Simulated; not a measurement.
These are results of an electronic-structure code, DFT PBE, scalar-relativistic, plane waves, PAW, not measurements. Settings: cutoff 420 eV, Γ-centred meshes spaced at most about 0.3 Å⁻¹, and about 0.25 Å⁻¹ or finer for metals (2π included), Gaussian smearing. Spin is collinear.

All energies are static (0 K, no zero-point motion).

Task: Which of these relaxed structures of GdTa₃O is the lowest in energy?
A.
(parallel moments up to 6.7 μB)
```cif
data_structure
_symmetry_space_group_name_H-M 'P-6m2'
_symmetry_Int_Tables_number 187
_cell_length_a 3.7320
_cell_length_b 3.7320
_cell_length_c 9.2307
_cell_angle_alpha 90.000
_cell_angle_beta 90.000
_cell_angle_gamma 120.000
_cell_volume 111.34
loop_
_atom_site_label
_atom_site_type_symbol
_atom_site_symmetry_multiplicity
_atom_site_Wyckoff_symbol
_atom_site_fract_x
_atom_site_fract_y
_atom_site_fract_z
_atom_site_occupancy
Gd1 Gd 1 a 0.00000 0.00000 0.00000 1
Ta1 Ta 2 i 0.66667 0.33333 0.33294 1
Ta2 Ta 1 b 0.00000 0.00000 0.50000 1
O1 O 1 c 0.33333 0.66667 0.00000 1
```

B.
(parallel moments up to 7.0 μB)
```cif
data_structure
_symmetry_space_group_name_H-M 'Pm-3m'
_symmetry_Int_Tables_number 221
_cell_length_a 4.4218
_cell_length_b 4.4218
_cell_length_c 4.4218
_cell_angle_alpha 90.000
_cell_angle_beta 90.000
_cell_angle_gamma 90.000
_cell_volume 86.46
loop_
_atom_site_label
_atom_site_type_symbol
_atom_site_symmetry_multiplicity
_atom_site_Wyckoff_symbol
_atom_site_fract_x
_atom_site_fract_y
_atom_site_fract_z
_atom_site_occupancy
Gd1 Gd 1 a 0.00000 0.00000 0.00000 1
Ta1 Ta 3 c 0.50000 0.50000 0.00000 1
O1 O 1 b 0.50000 0.50000 0.50000 1
```

Result: B. The other, A, lies 291 meV/atom higher. Forms: B antiperovskite type, Pm-3m; A P-6m2. Counting Gd or Ta atoms around O (for each partner element, those within 1.25 times its shortest distance or 1.15 times the sum of covalent radii, where it is the nearest in units of that sum or under 1.3): B has O 6; A has O 3. Both come from invented guesses.

Spin–orbit coupling, which can matter for Ta, is left out. The 4f shell of Gd is treated without a Hubbard U, which places its levels poorly. The magnetic state reached may not be the lowest. Cells relaxed within their symmetry can be saddle points. Some structure types and database cells were kept out of the candidates from the start, so a known form may be missing.
